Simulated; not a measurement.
**Al: what a guessed cell relaxes into**

Aim: relax a trial structure of Al and see where it ends.

Method: DFT PBE, scalar-relativistic, plane waves, PAW.

## (1) The structure to begin with

It takes space group Ia-3d (No. 230, cubic). The conventional cell has a = 6.469 Å, b = 6.469 Å, c = 6.469 Å, α = 90.00°, β = 90.00°, γ = 90.00°. Al (site symmetry 32) has 3 Al at 2.29 Å as nearest neighbours.

Coordinates:

```cif
data_structure
_symmetry_space_group_name_H-M 'Ia-3d'
_symmetry_Int_Tables_number 230
_cell_length_a 6.4686
_cell_length_b 6.4686
_cell_length_c 6.4686
_cell_angle_alpha 90.000
_cell_angle_beta 90.000
_cell_angle_gamma 90.000
_cell_volume 270.67
loop_
_atom_site_label
_atom_site_type_symbol
_atom_site_symmetry_multiplicity
_atom_site_Wyckoff_symbol
_atom_site_fract_x
_atom_site_fract_y
_atom_site_fract_z
_atom_site_occupancy
Al1 Al 16 b 0.12500 0.12500 0.12500 1
```

A structure generator made this guess: 5-connected net of one element (Ia-3d, No. 230). Its size is a rough estimate.

## (2) A first look at the guess

input.yaml reads:

```yaml
crystal:
  lattice:
    - [-3.23431082, 3.23431082, 3.23431082]
    - [3.23431082, -3.23431082, 3.23431082]
    - [3.23431082, 3.23431082, -3.23431082]
  atoms:
    - { symbol: Al, position: [0.25, 0.25, 0.25] }
    - { symbol: Al, position: [0.5, 0.0, 0.25] }
    - { symbol: Al, position: [0.0, 0.25, 0.5] }
    - { symbol: Al, position: [0.25, 0.5, 0.0] }
    - { symbol: Al, position: [0.75, 0.75, 0.75] }
    - { symbol: Al, position: [0.5, 0.0, 0.75] }
    - { symbol: Al, position: [0.0, 0.75, 0.5] }
    - { symbol: Al, position: [0.75, 0.5, 0.0] }
basis:
  ecutwfc: 420
kpoints:
  mp_grid: { grid: [4, 4, 4] }
hamiltonian:
  xc: pbe
scf:
  occupations: { method: gaussian, width: 0.1 }
  lower_state_search: "off"
output:
  forces: true
  stress: true
  eigenvalues: true
```

The run is started by

```bash
$ dft run input.yaml --threads 1 --pin off --max-ram 2048MiB --backend cpu --events-out ev --progress --plain --runs-dir out
```

The program printed (excerpt; [...] marks lines left out):

```text
[...]
SCF converged after 6 iterations
Free energy (F): -4291.151461 eV
[...]
E sigma→0 (E₀):  -4291.139851 eV
Entropy (-TS):   -0.023222 eV (-2.903 meV/atom)
Fermi energy:    7.160643 eV
[...]
--- Forces (eV/Å), atoms counted from 1 ---
  atom   1  Al    -0.00000000    -0.00000000    -0.00000000
  atom   2  Al     0.00000000     0.00000000     0.00000000
  atom   3  Al    -0.00000000     0.00000000    -0.00000000
  atom   4  Al     0.00000000    -0.00000000    -0.00000000
  atom   5  Al     0.00000000     0.00000000    -0.00000000
  atom   6  Al    -0.00000000    -0.00000000     0.00000000
  atom   7  Al     0.00000000    -0.00000000     0.00000000
  atom   8  Al    -0.00000000     0.00000000     0.00000000
[...]
--- Stress (GPa, compression-positive) ---
       29.442765      -0.000000      -0.000000
        0.000000      29.442765       0.000000
        0.000000      -0.000000      29.442765
  P = ⅓ Tr σ = 29.4428 GPa (294.428 kbar)
--- Band table (eV; the first three rows and the last of 8) ---
  k-point 0: bands = ["-3.4087", "2.4660", "2.9550", "2.9550", "2.9550", "3.3005", "3.3005", "3.3005", "3.8050", "3.8050", "4.0193", "4.0193", "4.0193", "8.5034", "8.5034", "9.4576", "11.0541", "11.0541", "11.0541", "14.2749"]
[...]
```

Run time: 1.6 s. Hardware: 1 thread of Arm Neoverse V2, shared host; peak memory 0.32 GiB.

Read-out: pressure 29.4 GPa, largest force 0.00 eV/Å, gap on this mesh none (metal). A guess like this is first relaxed loosely on the coarse mesh.

## (3) Coarse relaxation

Changes to input.yaml since step 2:

```diff
@@ -27 +27,6 @@
   eigenvalues: true
+relax:
+  adjacent_minimum: "off"
+  f_tol: 0.04
+  max_steps: 70
+  cell: { stress_tol: 0.4 }
```

The run is started by

```bash
$ dft run input.yaml --threads 1 --pin off --max-ram 2048MiB --backend cpu --events-out ev --progress --plain --runs-dir out
```

The program printed:

```text
Warning: RAYON_NUM_THREADS=1 ignored (pool sized by the plan → 1); use --threads N
Engine: dft, aarch64-unknown-linux-gnu
Pseudopotentials: kind: paw
Pseudopotential: Al, paw, valence charge 3, recommended cutoff 420 eV (normal), Al.paw
Functional definition: PBE
  parameter kappa = 0.804
  parameter beta = 0.06672455060314922
  exchange = pbe_x(kappa = kappa, mu = beta*pi^2/3)
  correlation = pbe_c(beta = beta)
Crystal: 8 atoms, lattice volume = 135.333 Å³
Basis set: ecut = 420 eV, 2659 PW (Γ), exchange–correlation on 80×80×80 points (8 copies of the dense FFT grid, shifted against one another)
Bands: 20, of which v1, the nominal top of the filled ones, is band 12 counted from 1 (11 counted from 0)
Symmetry: 48 space group operations
Space group: Ia-3d (ITA 230), of the structure as read, at distance tolerance 5.1e-5 Å
k-points: 8 of 64
Non-local potential: Al, projectors of the file, l = 0: 2, l = 1: 2, l = 2: 1
PAW form: soft (Blöchl's): semilocal exchange-correlation on the pseudo side does not see the compensation charge
PAW one-centre angular grid: Al, 110 points (default); XC on 64 Gauss nodes
Initial density: superposition of atomic densities (neutral atoms: chi_scale 0, normalization atom), corrected by the library's trained network
Initial wavefunctions: pseudopotential atomic-orbital guess
Functional: x = pbe(κ = 0.804, μ = 0.2195149727645171), c = pbe(β = 0.06672455060314922)
SCF iter   1: F=—  HF=-4291.156101 eV  |F-HF|=—  |Δ(HF+E_count)|=         —  Δρ=3.65e-3  dr2=2.19e-2  ethr=1.77e-3  ⟨swp⟩=7.2  Hψ=1010  notcnv=0  defer=1
preconditioner: auto → Resta (q_TF=auto, 2.045 Å⁻¹)  ε∞=7.0  [insulator: Δε(μ)=0.154 eV  Ē_g=6.395 eV  σ=0.100 eV  W_gap=0.61  n_scr=18 (ndim 8)  ℏωp=15.6 eV  f_vac=0.000  D(μ)=4.32/eV (n_scr^D=42)  ε∞_Penn≈7.0]
SCF iter   2: F=—  HF=-4291.152895 eV  |F-HF|=—  |Δ(HF+E_count)|=   3.21e-3  Δρ=2.04e-3  dr2=6.94e-3  ethr=9.13e-5  ⟨swp⟩=1.0  Hψ=224  notcnv=0  defer=1
SCF iter   3: F=—  HF=-4291.151316 eV  |F-HF|=—  |Δ(HF+E_count)|=   1.58e-3  Δρ=1.34e-4  dr2=1.24e-5  ethr=2.89e-5  ⟨swp⟩=2.0  Hψ=240  notcnv=0  defer=1
SCF iter   4: F=—  HF=-4291.151462 eV  |F-HF|=—  |Δ(HF+E_count)|=   1.46e-4  Δρ=2.27e-5  dr2=8.09e-7  ethr=5.16e-8  ⟨swp⟩=2.8  Hψ=249  notcnv=0  defer=1
iter 5 did not close the SCF: its close was put off for the readings that it lacked (scf_convergence_deferred on its scf_iter line)
SCF iter   5: F=-4291.151461 eV  HF=-4291.151461 eV  |F-HF|=8.78e-9  |Δ(HF+E_count)|=   2.18e-7  Δρ=3.81e-6  dr2=1.99e-8  ethr=3.37e-9  ⟨swp⟩=2.1  Hψ=250  notcnv=0  defer=1
SCF iter   6: F=-4291.151461 eV  HF=-4291.151461 eV  |F-HF|=1.54e-10  |Δ(HF+E_count)|=   6.94e-9  Δρ=4.51e-7  dr2=3.78e-10  ethr=8.30e-11  ⟨swp⟩=4.5  Hψ=632  notcnv=0
SCF 1 converged in 6 iterations: F = -4291.151461 eV  dr2 = 3.78e-10
relax step   1: F+E_penalty+E_count = -4291.15146143 eV  Δ(F+E_penalty+E_count) = +0.000e0 eV  max|allowed force component| = 1.361e-17 eV/Å  Δτ_max = 0.0000 Å  P = +29.443 GPa  Ω = 135.333 Å³  (6 SCF iters, dr2 threshold 1.00e-7 eV, accepted)
Crystal: 8 atoms, lattice volume = 156.107 Å³
Basis set: ecut = 420 eV, 3055 PW (Γ), exchange–correlation on 80×80×80 points (8 copies of the dense FFT grid, shifted against one another)
Initial density: handed on by an earlier stage of this run
Initial wavefunctions: those handed on with the density
iter 1 solved again at ethr=3.06e-5 eV; its pass at ethr=3.10e-3 eV (dr2=7.36e-3 eV) is discarded
SCF iter   1: F=—  HF=-4293.804406 eV  |F-HF|=—  |Δ(HF+E_count)|=         —  Δρ=2.57e-3  dr2=7.24e-3  ethr=3.06e-5  ⟨swp⟩=2.1  Hψ=1198  notcnv=0
preconditioner: auto → Kerker (q_TF=auto, 1.997 Å⁻¹)  [metal: Δε(μ)=0.085 eV  Ē_g=5.953 eV  σ=0.100 eV  W_gap=0.45  n_scr=18 (ndim 8)  ℏωp=14.6 eV  f_vac=0.000  D(μ)=7.91/eV (n_scr^D=78)]
SCF iter   2: F=—  HF=-4293.792866 eV  |F-HF|=—  |Δ(HF+E_count)|=   1.15e-2  Δρ=1.62e-3  dr2=3.08e-3  ethr=3.02e-5  ⟨swp⟩=1.6  Hψ=200  notcnv=0
SCF iter   3: F=—  HF=-4293.789062 eV  |F-HF|=—  |Δ(HF+E_count)|=   3.80e-3  Δρ=2.89e-4  dr2=1.22e-4  ethr=1.29e-5  ⟨swp⟩=2.0  Hψ=252  notcnv=0
SCF iter   4: F=—  HF=-4293.789018 eV  |F-HF|=—  |Δ(HF+E_count)|=   4.36e-5  Δρ=1.63e-5  dr2=2.70e-7  ethr=3.33e-9  ⟨swp⟩=4.9  Hψ=922  notcnv=0
SCF iter   5: F=-4293.789018 eV  HF=-4293.789018 eV  |F-HF|=8.06e-10  |Δ(HF+E_count)|=   7.36e-8  Δρ=3.36e-6  dr2=1.42e-8  ethr=1.12e-9  ⟨swp⟩=2.0  Hψ=453  notcnv=0
SCF 2 converged in 5 iterations: F = -4293.789018 eV  dr2 = 1.42e-8
relax step   2: F+E_penalty+E_count = -4293.78901824 eV  Δ(F+E_penalty+E_count) = -2.638e0 eV  max|allowed force component| = 1.838e-17 eV/Å  Δτ_max = 0.0000 Å  P = +12.923 GPa  Ω = 156.107 Å³  energy of the carried Pulay correction = -6.975e-3 eV  (5 SCF iters, dr2 threshold 8.00e-7 eV, accepted)
Crystal: 8 atoms, lattice volume = 177.320 Å³
Basis set: ecut = 420 eV, 3463 PW (Γ), exchange–correlation on 80×80×80 points (8 copies of the dense FFT grid, shifted against one another)
iter 1 solved again at ethr=2.78e-5 eV; its pass at ethr=3.10e-3 eV (dr2=6.66e-3 eV) is discarded
SCF iter   1: F=—  HF=-4294.808326 eV  |F-HF|=—  |Δ(HF+E_count)|=         —  Δρ=2.11e-3  dr2=6.15e-3  ethr=2.78e-5  ⟨swp⟩=1.6  Hψ=1105  notcnv=0
preconditioner: auto → Kerker (q_TF=auto, 1.955 Å⁻¹)  [metal: Δε(μ)=0.035 eV  Ē_g=5.577 eV  σ=0.100 eV  W_gap=0.20  n_scr=18 (ndim 8)  ℏωp=13.7 eV  f_vac=0.000  D(μ)=9.33/eV (n_scr^D=86)]
SCF iter   2: F=—  HF=-4294.801188 eV  |F-HF|=—  |Δ(HF+E_count)|=   7.14e-3  Δρ=1.27e-3  dr2=2.20e-3  ethr=2.56e-5  ⟨swp⟩=1.2  Hψ=172  notcnv=0
SCF iter   3: F=—  HF=-4294.799132 eV  |F-HF|=—  |Δ(HF+E_count)|=   2.06e-3  Δρ=1.98e-4  dr2=5.51e-5  ethr=9.16e-6  ⟨swp⟩=2.1  Hψ=257  notcnv=0
SCF iter   4: F=—  HF=-4294.798783 eV  |F-HF|=—  |Δ(HF+E_count)|=   3.49e-4  Δρ=1.27e-5  dr2=3.56e-7  ethr=3.33e-9  ⟨swp⟩=5.1  Hψ=909  notcnv=0
SCF iter   5: F=-4294.798783 eV  HF=-4294.798783 eV  |F-HF|=1.05e-9  |Δ(HF+E_count)|=   1.34e-7  Δρ=4.29e-6  dr2=5.02e-8  ethr=1.48e-9  ⟨swp⟩=2.0  Hψ=454  notcnv=0
SCF 3 converged in 5 iterations: F = -4294.798783 eV  dr2 = 5.02e-8
relax step   3: F+E_penalty+E_count = -4294.79878300 eV  Δ(F+E_penalty+E_count) = -1.010e0 eV  max|allowed force component| = 1.674e-17 eV/Å  Δτ_max = 0.0000 Å  P = +3.308 GPa  Ω = 177.320 Å³  energy of the carried Pulay correction = -1.315e-2 eV  (5 SCF iters, dr2 threshold 8.00e-7 eV, accepted)
Crystal: 8 atoms, lattice volume = 186.004 Å³
Basis set: ecut = 420 eV, 3589 PW (Γ), exchange–correlation on 80×80×80 points (8 copies of the dense FFT grid, shifted against one another)
iter 1 solved again at ethr=4.85e-6 eV; its pass at ethr=3.10e-3 eV (dr2=1.16e-3 eV) is discarded
SCF iter   1: F=—  HF=-4294.903217 eV  |F-HF|=—  |Δ(HF+E_count)|=         —  Δρ=8.12e-4  dr2=1.13e-3  ethr=4.85e-6  ⟨swp⟩=1.5  Hψ=1044  notcnv=0
preconditioner: auto → Kerker (q_TF=auto, 1.939 Å⁻¹)  [metal: Δε(μ)=0.022 eV  Ē_g=5.443 eV  σ=0.100 eV  W_gap=0.12  n_scr=18 (ndim 8)  ℏωp=13.3 eV  f_vac=0.000  D(μ)=9.68/eV (n_scr^D=86)]
SCF iter   2: F=—  HF=-4294.902329 eV  |F-HF|=—  |Δ(HF+E_count)|=   8.88e-4  Δρ=4.81e-4  dr2=3.85e-4  ethr=4.69e-6  ⟨swp⟩=1.0  Hψ=160  notcnv=0
SCF iter   3: F=—  HF=-4294.901639 eV  |F-HF|=—  |Δ(HF+E_count)|=   6.90e-4  Δρ=6.30e-5  dr2=5.95e-6  ethr=1.60e-6  ⟨swp⟩=2.0  Hψ=249  notcnv=0
SCF iter   4: F=-4294.901640 eV  HF=-4294.901640 eV  |F-HF|=3.90e-8  |Δ(HF+E_count)|=   8.99e-7  Δρ=6.50e-6  dr2=1.03e-7  ethr=3.33e-9  ⟨swp⟩=6.6  Hψ=763  notcnv=0
SCF 4 converged in 4 iterations: F = -4294.901640 eV  dr2 = 1.03e-7
relax step   4: F+E_penalty+E_count = -4294.90164018 eV  Δ(F+E_penalty+E_count) = -1.029e-1 eV  max|allowed force component| = 1.928e-17 eV/Å  Δτ_max = 0.0000 Å  P = +0.672 GPa  Ω = 186.004 Å³  energy of the carried Pulay correction = -1.545e-2 eV  (4 SCF iters, dr2 threshold 8.00e-7 eV, accepted)
Crystal: 8 atoms, lattice volume = 188.522 Å³
iter 1 solved again at ethr=4.35e-7 eV; its pass at ethr=3.10e-3 eV (dr2=1.04e-4 eV) is discarded
SCF iter   1: F=—  HF=-4294.906853 eV  |F-HF|=—  |Δ(HF+E_count)|=         —  Δρ=2.34e-4  dr2=9.92e-5  ethr=4.35e-7  ⟨swp⟩=2.2  Hψ=961  notcnv=0
preconditioner: auto → Kerker (q_TF=auto, 1.935 Å⁻¹)  [metal: Δε(μ)=0.013 eV  Ē_g=5.406 eV  σ=0.100 eV  W_gap=0.07  n_scr=18 (ndim 8)  ℏωp=13.2 eV  f_vac=0.000  D(μ)=9.75/eV (n_scr^D=86)]
SCF iter   2: F=—  HF=-4294.906335 eV  |F-HF|=—  |Δ(HF+E_count)|=   5.17e-4  Δρ=1.37e-4  dr2=3.30e-5  ethr=4.13e-7  ⟨swp⟩=1.0  Hψ=160  notcnv=0
SCF iter   3: F=-4294.906316 eV  HF=-4294.906316 eV  |F-HF|=7.78e-8  |Δ(HF+E_count)|=   1.94e-5  Δρ=1.80e-5  dr2=5.45e-7  ethr=3.33e-9  ⟨swp⟩=5.2  Hψ=841  notcnv=0
SCF 5 converged in 3 iterations: F = -4294.906316 eV  dr2 = 5.45e-7
relax step   5: F+E_penalty+E_count = -4294.90631616 eV  Δ(F+E_penalty+E_count) = -4.676e-3 eV  max|allowed force component| = 2.096e-17 eV/Å  Δτ_max = 0.0000 Å  P = +0.012 GPa  Ω = 188.522 Å³  energy of the carried Pulay correction = -1.609e-2 eV  (3 SCF iters, dr2 threshold 8.00e-7 eV, accepted)
Basis set: ecut = 420 eV, 3589 PW (Γ), exchange–correlation on 90×90×90 points (8 copies of the dense FFT grid, shifted against one another)
Initial wavefunctions: pseudopotential atomic-orbital guess (no wavefunctions were taken with the density)
iter 1 solved again at ethr=1.66e-7 eV; its pass at ethr=3.10e-3 eV (dr2=3.98e-5 eV) is discarded
SCF iter   1: F=—  HF=-4294.982329 eV  |F-HF|=—  |Δ(HF+E_count)|=         —  Δρ=3.68e-4  dr2=3.94e-5  ethr=1.66e-7  ⟨swp⟩=3.1  Hψ=1419  notcnv=0
preconditioner: auto → Kerker (q_TF=auto, 1.935 Å⁻¹)  [metal: Δε(μ)=0.011 eV  Ē_g=5.403 eV  σ=0.100 eV  W_gap=0.06  n_scr=18 (ndim 8)  ℏωp=13.2 eV  f_vac=0.000  D(μ)=9.78/eV (n_scr^D=86)]
SCF iter   2: F=—  HF=-4294.982704 eV  |F-HF|=—  |Δ(HF+E_count)|=   3.75e-4  Δρ=1.96e-4  dr2=1.19e-5  ethr=1.64e-7  ⟨swp⟩=2.6  Hψ=260  notcnv=0
SCF iter   3: F=—  HF=-4294.982852 eV  |F-HF|=—  |Δ(HF+E_count)|=   1.47e-4  Δρ=5.52e-6  dr2=3.85e-8  ethr=4.97e-8  ⟨swp⟩=2.0  Hψ=264  notcnv=0
SCF iter   4: F=—  HF=-4294.982860 eV  |F-HF|=—  |Δ(HF+E_count)|=   8.33e-6  Δρ=7.50e-7  dr2=4.25e-10  ethr=2.13e-11  ⟨swp⟩=6.4  Hψ=708  notcnv=0
SCF iter   5: F=-4294.982860 eV  HF=-4294.982860 eV  |F-HF|=7.28e-12  |Δ(HF+E_count)|=   1.16e-9  Δρ=8.00e-8  dr2=7.65e-12  ethr=1.77e-12  ⟨swp⟩=1.1  Hψ=458  notcnv=0
SCF 6 converged in 5 iterations: F = -4294.982860 eV  dr2 = 7.65e-12
relax step   6: F+E_penalty+E_count = -4294.98285991 eV  Δ(F+E_penalty+E_count) = -7.654e-2 eV  max|allowed force component| = 2.219e-17 eV/Å  Δτ_max = 0.0000 Å  P = +0.394 GPa  Ω = 188.522 Å³  stress off target by 3.94e-1 GPa  SCF on the basis re-selected at this cell (its energy is not comparable with the rows above)  (5 SCF iters)
basis re-selected at this cell: Δ(F+E_penalty+E_count) = -7.654e-2 eV, ΔP = +0.382 GPa vs the last step (what re-selecting the basis moved, of the pressure what is left beyond the Pulay correction that the steps carried, after the strain that the cell walked since its last selection, with what the two solves' SCF thresholds leave and, on support functions, any second-order correction that the steps lacked; it is no measure of the basis error at this ecutwfc). The dense FFT grid was sized anew with the basis: this SCF ran on 45×45×45 points, the steps before it on 40×40×40, so part of this shift can come from that change (see relax.cell in the input reference). This SCF's stress stands 3.94e-1 GPa from its target on what of the cell is left free (relax.cell.stress_tol is 4.00e-1 GPa) and its largest allowed force component is 2.22e-17 eV/Å (relax.f_tol is 4.00e-2 eV/Å): within both
SCF converged after 5 iterations
Free energy (F): -4294.982860 eV
Harris-Foulkes:  -4294.982860 eV  (|F-HF|=7.28e-12)
Internal energy: -4294.933963 eV  (E = F + TS)
E sigma→0 (E₀):  -4294.958412 eV
Entropy (-TS):   -0.048897 eV (-6.112 meV/atom)
Fermi energy:    4.155845 eV
--- Per-component energies (eV) ---
  E_band       = 19.221940
  E_kinetic    = 161.043959
  E_local      = -4.514270  (includes V_loc(G=0)·N_el)
  E_nonlocal   = 89.121569
  E_hartree    = 9.354650
  E_xc         = -305.757606
  E_vxc        = -215.239576  (∫ρ·V_xc dr)
  E_paw        = -3739.208796  (= ΣΔE_a)
  E_vpaw       = -29.899023  (= ΣTr[D̂ρ^β])
  E_aug_tail   = -0.000017  (compensation charges beyond the density's cutoff)
  E_ewald      = -504.973454
  E_smearing   = -0.048897  (= −TS)
  E_closure    = 0.000000  (closes the sum)
  Σ components = -4294.982860   (vs F -4294.982860, Δ=0.00e0)
--- Forces (eV/Å), atoms counted from 1 ---
  atom   1  Al    -0.00000000    -0.00000000    -0.00000000
  atom   2  Al     0.00000000     0.00000000    -0.00000000
  atom   3  Al    -0.00000000     0.00000000    -0.00000000
  atom   4  Al     0.00000000    -0.00000000     0.00000000
  atom   5  Al     0.00000000     0.00000000    -0.00000000
  atom   6  Al    -0.00000000    -0.00000000    -0.00000000
  atom   7  Al     0.00000000    -0.00000000     0.00000000
  atom   8  Al    -0.00000000     0.00000000    -0.00000000
  max |Σ_I F_I| component: 3.53e-17 eV/Å
--- Stress (GPa, compression-positive) ---
        0.393827      -0.000000      -0.000000
        0.000000       0.393827      -0.000000
        0.000000      -0.000000       0.393827
  P = ⅓ Tr σ = 0.3938 GPa (3.938 kbar)
--- Band table (eV; the first three rows and the last of 8) ---
  k-point 0: bands = ["-4.4180", "-0.5167", "0.2895", "0.2895", "0.2895", "0.8874", "0.8874", "0.8874", "1.8912", "1.8912", "2.1716", "2.1716", "2.1716", "5.0820", "5.0820", "6.0577", "7.8272", "7.8272", "7.8272", "9.9706"]
  k-point 1: bands = ["-4.0760", "-1.4532", "-0.6821", "-0.4671", "0.1172", "0.3542", "1.3307", "1.7840", "2.1444", "2.8043", "3.1987", "3.3524", "3.9950", "4.1451", "4.3020", "5.6586", "7.7385", "7.9030", "8.2216", "8.3144"]
  k-point 2: bands = ["-3.0626", "-3.0626", "-0.8563", "-0.8563", "0.0037", "0.0037", "2.1992", "2.1992", "2.5900", "2.5900", "4.2051", "4.2051", "4.8735", "4.8735", "5.4395", "5.4395", "5.9705", "5.9705", "7.7860", "7.7860"]
  k-point 7: bands = ["-1.7374", "-1.7374", "-1.7374", "-1.7374", "-1.7374", "-1.7374", "3.6286", "3.6286", "3.6286", "3.6286", "3.6286", "3.6286", "4.0188", "4.0188", "7.6477", "7.6477", "7.6477", "7.6477", "7.6477", "7.6477"]
--- Relaxed structure (5 steps of the walk, 5 accepted, 1 SCFs on fresh bases) ---
  F+E_penalty+E_count = -4294.98285991 eV   max|allowed force component| = 2.219e-17 eV/Å   (the final SCF, on the basis selected at the relaxed cell)
  cell:  # Å, volume = 188.5219 Å³
    - [-3.612162315947473, 3.612162315947473, 3.612162315947473]
    - [3.612162315947473, -3.612162315947473, 3.612162315947473]
    - [3.612162315947473, 3.612162315947473, -3.612162315947473]
  atoms:
    - { symbol: Al, position: [0.24999999999999997, 0.24999999999999997, 0.24999999999999997] }
    - { symbol: Al, position: [0.49999999999999994, 0.0, 0.24999999999999994] }
    - { symbol: Al, position: [0.0, 0.24999999999999994, 0.49999999999999994] }
    - { symbol: Al, position: [0.24999999999999994, 0.49999999999999994, 0.0] }
    - { symbol: Al, position: [0.7499999999999999, 0.7499999999999999, 0.7499999999999999] }
    - { symbol: Al, position: [0.5, 0.0, 0.75] }
    - { symbol: Al, position: [0.0, 0.75, 0.5] }
    - { symbol: Al, position: [0.75, 0.5, 0.0] }
```

Wall time 8.4 s (1 thread of Arm Neoverse V2, shared host); peak memory 0.38 GiB.

Step by step:

```
step  E - E(step 1) (eV/cell)  largest force component (eV/Å)  pressure (GPa)  volume (Å³)
   1                   0.0000                          0.0000           29.44       135.33
   2                  -2.6376                          0.0000           12.92       156.11
   3                  -3.6473                          0.0000            3.31       177.32
   4                  -3.7502                          0.0000            0.67       186.00
   5                  -3.7549                          0.0000            0.01       188.52
   6                  -3.8314                          0.0000            0.39       188.52
```

Step 1 is the start. Step 6 repeats the geometry before it on a plane-wave basis chosen anew for that cell, so its energy need not be comparable with the rows above.

Lengths and angles in the start's conventional setting:

|  | before | after | change |
| --- | --- | --- | --- |
| a (Å) | 6.469 | 7.224 | +11.7 % |
| b (Å) | 6.469 | 7.224 | +11.7 % |
| c (Å) | 6.469 | 7.224 | +11.7 % |
| volume (Å³/atom) | 16.92 | 23.57 | +39.3 % |
| shortest distance (Å) | 2.287 | 2.554 | +11.7 % |
| space group (0.01 Å) | Ia-3d | Ia-3d | same |

Forces and stress were held to the start's 48 operations: a distortion of lower symmetry was not tested.

(Continued in part 2 of 2.)
